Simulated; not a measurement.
## Gd₂Te₃Se₂ single point

Input file of the program:

```yaml
crystal:
  lattice:
    - [4.372442, -0.042786, 0.012197]
    - [2.311878, -12.737877, 0.215502]
    - [-0.012226, 0.071469, -4.214697]
  atoms:
    - { symbol: Gd, position: [0.140743, 0.66277, 0.752095], spin: 7.0 }
    - { symbol: Gd, position: [0.828697, 0.352204, 0.198103], spin: 7.0 }
    - { symbol: Se, position: [0.356676, 0.398412, 0.72772] }
    - { symbol: Se, position: [0.786475, 0.62571, 0.272193] }
    - { symbol: Te, position: [0.966982, 0.163813, 0.739623] }
    - { symbol: Te, position: [0.075415, 0.866887, 0.241557] }
    - { symbol: Te, position: [0.519203, 0.815812, 0.805781] }
kpoints:
  mp_grid: { grid: [4, 2, 4], shift: [0.5, 0.5, 0.0] }
magnetization:
  spin_polarized: true
scf:
  occupations: { method: fermi_dirac }
  lower_state_search: "off"
  max_iter: 200
hamiltonian:
  pseudopotentials: { kind: paw }
  xc: pbe
  hubbard:
    projectors: all-electron-ortho-atomic
    sites: [{ species: Gd, l: f, u_eff: 3.92 }]
total_charge: -1
basis:
  ecutwfc: 420
  fft_grid_basis: typed
output:
  forces: true
  stress: true
  eigenvalues: true
  populations: true
  elf: true
  write_potential: true
  volumetric_format: npy
  dos:
    e_range: [-12, 8]
    de: 0.05
    projected: { site_lists: { Gd: [Gd], Se: [Se], Te: [Te] } }
checkpoint:
  read: saved_state
```

The run starts from an earlier solution of this cell. Magnetic state (reached from a saved solution, and it need not be the lowest): Gd1 up, Gd2 up.

Excerpt of what it printed:

```
Gd: projections on atomic orbitals take those of the free atom [Kr 4d10] 4f7 5s2 5p6 5d1 6s2, of charge +0.00 (hamiltonian.pseudopotentials.projection_atoms); the dataset's partial waves leave at most 2.5e-4 of an orbital's norm unspanned inside its sphere
Se: projections on atomic orbitals take those of the free atom [Ar] 3d10 4s2 4p4, of charge +0.00 (hamiltonian.pseudopotentials.projection_atoms); the dataset's partial waves leave at most 2.3e-6 of an orbital's norm unspanned inside its sphere
Te: projections on atomic orbitals take those of the free atom [Kr] 4d10 5s2 5p4, of charge +0.00 (hamiltonian.pseudopotentials.projection_atoms); the dataset's partial waves leave at most 7.8e-6 of an orbital's norm unspanned inside its sphere
Pseudopotentials: kind: paw
Pseudopotential: Gd, paw, valence charge 18, recommended cutoff 420 eV (normal), Gd.paw
Pseudopotential: Se, paw, valence charge 16, recommended cutoff 420 eV (normal), Se.paw
Pseudopotential: Te, paw, valence charge 16, recommended cutoff 420 eV (normal), Te.paw
Functional definition: PBE
  exchange = pbe_x(kappa = kappa, mu = beta*pi^2/3)
  correlation = pbe_c(beta = beta)
Crystal: 7 atoms, lattice volume = 234.256 Å³
Basis set: ecut = 420 eV, 4547 PW (Γ), exchange–correlation on 60×180×60 points (8 copies of the dense FFT grid, shifted against one another)
Bands: 79, of which v1, the nominal top of the filled ones, is band 59 counted from 1 (58 counted from 0)
Symmetry: 1 space group operations
Space group: P1 (ITA 1), of the structure as read, at distance tolerance 6.2e-5 Å
Magnetic group: BNS 1.1 (UNI 1), of the structure as read, at distance tolerance 6.2e-5 Å
k-points: 16 of 32 (time reversal used)
Initial density: read from a saved state, or passed on in memory by an earlier SCF of this step, an earlier step, the calling program or the single point that the run made first
Starting moments: Σ|m| = 14 μB on 2 of 7 sites; this step starts from the density that it was given
Functional: x = pbe(κ = 0.804, μ = 0.2195), c = pbe(β = 0.0667)
Magnetization: 13.9768 μB (65.4884 up, 51.5116 down)
Absolute magnetization: 14.6316 μB (∫|ρ↑−ρ↓|, with the PAW one-centre terms)
Spin contamination: 0.2171 ħ² per cell (⟨S²⟩ above its minimum at these occupations)
Per-site moments (μB) at R_I (Å): [(6.9600, 1.0835), (7.0210, 1.1752), (-0.0519, 1.1752), (-0.0354, 1.0835), (-0.0994, 1.2505), (-0.0121, 1.0956), (-0.0173, 1.0956)]
Free energy (F): -50539.2097 eV
Harris-Foulkes:  -50539.2097 eV  (|F-HF|=7.97e-9)
Internal energy: -50539.1067 eV  (E = F + TS)
E sigma→0 (E₀):  -50539.1582 eV
Entropy (-TS):   -0.1030 eV (-14.713 meV/atom)
Fermi energy:    8.8208 eV
--- Per-component energies (eV) ---
  E_band       = -1779.9160
  E_kinetic    = 1602.8264
  E_local      = -17530.5886  (includes V_loc(G=0)·N_el)
  E_nonlocal   = -1548.3801
  E_hartree    = 8829.4026
  E_xc         = -1060.8498
  E_vxc        = -1031.5002  (∫ρ·V_xc dr)
  E_hubbard    = 0.2682  (on-site DFT+U / exact-exchange correction)
  E_vhub       = -27.1509  (the Hubbard potential's part of the band-sum identity)
  E_paw        = -30705.2800  (= ΣΔE_a)
  E_vpaw       = -903.9394  (= ΣTr[D̂ρ^β])
  E_aug_tail   = -0.0018  (compensation charges beyond the density's cutoff)
  E_ewald      = -10126.5037
  E_smearing   = -0.1030  (= −TS)
  E_deformation_potential = -14.0921  (in the stress; not in F)
--- Forces (eV/Å), atoms counted from 1 ---
  atom   1  Gd     0.3615     1.4230    -0.6165
  atom   2  Gd     0.6258     0.6146    -0.3829
  atom   3  Se    -0.5185    -1.0618     0.1308
  atom   4  Se    -1.5408     2.0924     0.5298
  atom   5  Te    -0.0111    -0.5331     0.1197
  atom   6  Te    -1.1803    -0.3153    -1.1734
  atom   7  Te     2.2633    -2.2198     1.3924
--- Stress (GPa, compression-positive) ---
        3.9985      -0.9256      -1.3061
       -0.9256       0.2679       0.2731
       -1.3061       0.2731       1.2811
  P = ⅓ Tr σ = 1.8492 GPa (18.492 kbar)
--- Löwdin populations: 7 sites ---
  site symbol       q [e]    m [muB]
     0     Gd     17.8325     7.1420
     1     Gd     17.5025     7.1771
     2     Se     16.5177    -0.0687
     3     Se     16.4439    -0.0512
     4     Te     16.4775    -0.1733
     5     Te     16.0371    -0.0232
     6     Te     15.8782    -0.0333
  spilling = 0.0027 (of n_electrons = 117.0000)
```

Origin: a cell with a point defect, so it need not be a known compound. Caveats: the k mesh is coarse if the cell is a metal; atoms or cell far from equilibrium; charged cell with a uniform background.

Cost: the run behind this (7 atoms in its input) took 54 s of wall time on one thread (processor not recorded). The program was a development build.
